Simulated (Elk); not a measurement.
# Ta (bcc type) with the speed of light scaled

```yaml
crystal:
  lattice:
    - [-1.62771, 1.62771, 1.62771]
    - [1.62771, -1.62771, 1.62771]
    - [1.62771, 1.62771, -1.62771]
  atoms:
    - { symbol: Ta, position: [0.00000, 0.00000, 0.00000] }
```

The cell is held at a set volume and isn't relaxed, so it needn't be at zero pressure.

Level of theory: DFT with LDA, scalar-relativistic, in Elk 11.2.3 (with local patches); a Γ-centred 17×17×17 k mesh, Fermi–Dirac smearing of 0.082 eV, R·Kmax = 7.5, lmax = 8, sphere radii Ta 2.53 bohr, no spin polarisation. all-electron APW+lo with Dirac cores.

Spin–orbit coupling is left out of the bands (the Dirac cores keep it), which matters for the heavy atoms. Elk's basis wasn't converged run by run.

The speed of light is multiplied by the factor in the first column at a fixed cell: 100 is the non-relativistic limit, and factors under 1 make relativity stronger than in nature. Core levels are depths below the Fermi level (valence top where gapped); d and s states are counted within 12 eV under the Fermi level.

| c/c0 | N(EF), interpolated DOS (states/eV/atom) | Ta 4s (eV) | Ta 4p splitting (eV) | centre of filled d (eV) | filled s in the sphere (e) | sphere electrons − Z, Ta |
| --- | --- | --- | --- | --- | --- | --- |
| 1 | 1.44 | 532.3 | 63.13 | -1.68 | ? | -1.906 |
| 1.15 | 1.49 | 508.4 | 44.99 | -1.69 | 0.36 | -1.890 |
| 1.3 | 1.49 | 493.7 | 33.89 | -1.70 | 0.34 | -1.877 |
| 2 | 1.51 | 465.8 | 13.28 | ? | 0.31 | -1.848 |
| 100 | 1.51 | 447.4 | 0.01 | -1.75 | 0.28 | -1.827 |

Problem. Fill in "centre of filled d (eV)" for the row "2".

Solution. -1.73.

Problem. Fill in "filled s in the sphere (e)" for the row "1".

Solution. 0.39.

Time and hardware: 5 timed runs behind this needed 25 to 26 s of wall time each (median 26 s), on one thread of Arm Neoverse V2. Launch command: `OMP_NUM_THREADS=1 elk`. The hosts were shared with other jobs, which can slow a run.
